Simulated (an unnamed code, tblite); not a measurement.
Al₄As₃N: GFN2-xTB, run from Python

These are simulated results from tblite 0.8.0, not measurements. The cell was built from a prototype and was relaxed with r2SCAN in plane waves (unnamed code). It may be hypothetical. All runs are without spin polarisation.

Space group I-42m (No. 121), tetragonal; conventional cell a = 5.357 Å, c = 10.516 Å, 18.86 Å³ an atom. N is surrounded by 4 Al at 1.96 Å; Al is surrounded by 1 N at 1.96 Å and 3 As at 2.42–2.49 Å; As is surrounded by 4 Al at 2.42 Å; As is surrounded by 4 Al at 2.49 Å.

tblite solves periodic systems at the zone centre alone, so the script builds a cluster of 2×2×1 conventional cells (64 atoms), which folds in a coarse mesh of k points.

run.py reads:

```python
import json
from ase import Atoms
from ase.build import make_supercell
from ase.units import Bohr, GPa, Hartree
from tblite.interface import Calculator

atoms = Atoms(['N', 'Al', 'As', 'Al', 'As', 'Al', 'As', 'Al'],
              cell=[[-2.67855995, 2.67855995, 5.25811142], [2.67855995, -2.67855995, 5.25811142], [2.67855995, 2.67855995, -5.25811142]],
              scaled_positions=[[0.0, 0.0, 0.0], [0.681647737, 0.681647737, 0.583025043], [0.25, 0.75, 0.5], [0.901377306, 0.318352263, 0.0], [0.5, 0.5, 0.0], [0.098622694, 0.098622694, 0.416974957], [0.75, 0.25, 0.5], [0.318352263, 0.901377306, 0.0]],
              pbc=True)
cluster = make_supercell(atoms, [[0, 2, 2], [2, 0, 2], [1, 1, 0]])
calc = Calculator('GFN2-xTB', cluster.numbers, cluster.positions / Bohr, lattice=cluster.cell[:] / Bohr, periodic=cluster.pbc)
calc.set('temperature', 0.02 / Hartree)
calc.set('max-iter', 150)
res = calc.singlepoint()
levels = res.get('orbital-energies') * Hartree
nv = round(res.get('orbital-occupations').sum() / 2)
cells = len(cluster) // len(atoms)
out = {'energy_per_cell': res.get('energy') * Hartree / cells, 'homo': levels[nv - 1], 'lumo': levels[nv],
       'stress': (-res.get('virial') * Hartree / cluster.get_volume() / GPa).tolist(), 'charges': res.get('charges')[:len(atoms)].tolist(), 'electrons': 2 * nv / cells}
json.dump(out, open('results.json', 'w'))
for key, value in out.items():
    print(key, value)
```

Command: `python run.py`.

Output:

```
------------------------------------------------------------
  cycle        total energy    energy error   density error
------------------------------------------------------------
      1     -108.9190489393  -1.0964164E+02   3.9279052E-01
      2     -114.0753111387  -5.1562622E+00   3.2142475E-01
      3     -114.9827359441  -9.0742481E-01   1.6984205E-01
      4     -114.3736002368   6.0913571E-01   1.8962672E-01
      5     -115.0594266980  -6.8582646E-01   8.4769560E-02
      6     -115.1394739261  -8.0047228E-02   3.3369660E-02
      7     -115.1126992565   2.6774670E-02   4.3916724E-02
      8     -115.1295698705  -1.6870614E-02   3.3758562E-02
      9     -115.1554032029  -2.5833332E-02   1.0345609E-02
     10     -115.1561430836  -7.3988072E-04   7.2971071E-03
     11     -115.1566470612  -5.0397764E-04   1.7651001E-03
     12     -115.1566494382  -2.3769434E-06   1.3313275E-03
     13     -115.1566626232  -1.3185022E-05   9.9104483E-04
     14     -115.1566611450   1.4782023E-06   8.4752074E-04
     15     -115.1566675182  -6.3732039E-06   5.0457346E-04
     16     -115.1566698711  -2.3528839E-06   2.6254600E-04
     17     -115.1566702492  -3.7815259E-07   1.9954974E-04
     18     -115.1566707913  -5.4207553E-07   1.3045769E-04
     19     -115.1566710133  -2.2199744E-07   5.8648733E-05
     20     -115.1566710381  -2.4780562E-08   2.7119776E-05
     21     -115.1566710551  -1.7025997E-08   1.5590691E-05
------------------------------------------------------------

energy_per_cell -391.6965786702314
homo -10.464961932576893
lumo -9.67432201569387
stress [[2.9705782159081435, 2.28054091431291e-05, 3.0173567189806353e-05], [2.2805409143218375e-05, 2.9705782159081595, 3.0173565874682186e-05], [3.0173567189770337e-05, 3.0173565874724473e-05, 2.7886939541986853]]
charges [-0.3979353202490068, 0.30318233473608647, -0.2742282719420042, 0.3031818630035915, -0.2662757222067982, 0.3031898683263251, -0.27422827194202043, 0.3031818630035985]
electrons 32.0
```

The cycle table is in hartree for the whole cluster, and the lines after it are in eV (the energy for one cell). The printed stress is in GPa and positive in compression, and the pressure is its mean diagonal.

GFN2-xTB gives a gap of 0.79 eV. On the same cell, plane-wave PBE (unnamed code, 6×6×6 k points and the special points) gives a gap of 0.72 eV and r2SCAN a gap of 1.13 eV; on shared hosts these took about 16 and 38 core-seconds on the 8-atom cell. Semilocal gaps usually lie below measured ones. xTB was fitted to molecules, so gaps, charges and pressures of solids can be far off, and the gap also depends on the size of the cluster.

The same script was run on cells scaled at fixed shape and fractional coordinates:

```csv
volume (Å³/atom),energy (meV/atom),"pressure (GPa, positive in compression)",gap (eV)
16.60,133.4,17.89,0.77
17.73,40.6,8.93,0.82
18.86,0.0,2.91,0.79
19.99,-5.0,-1.24,0.67
21.13,15.4,-4.30,0.48
```

A Birch-Murnaghan fit puts the minimum at 19.60 Å³/atom, 3.9 % above the given cell, with a bulk modulus of 69 GPa at fixed shape.

xTB was fitted mostly to molecules, and a small cluster samples few k points, so gaps, pressures and kinks along a curve can be far from a solid's.

The runs are scalar-relativistic, without spin-orbit coupling.
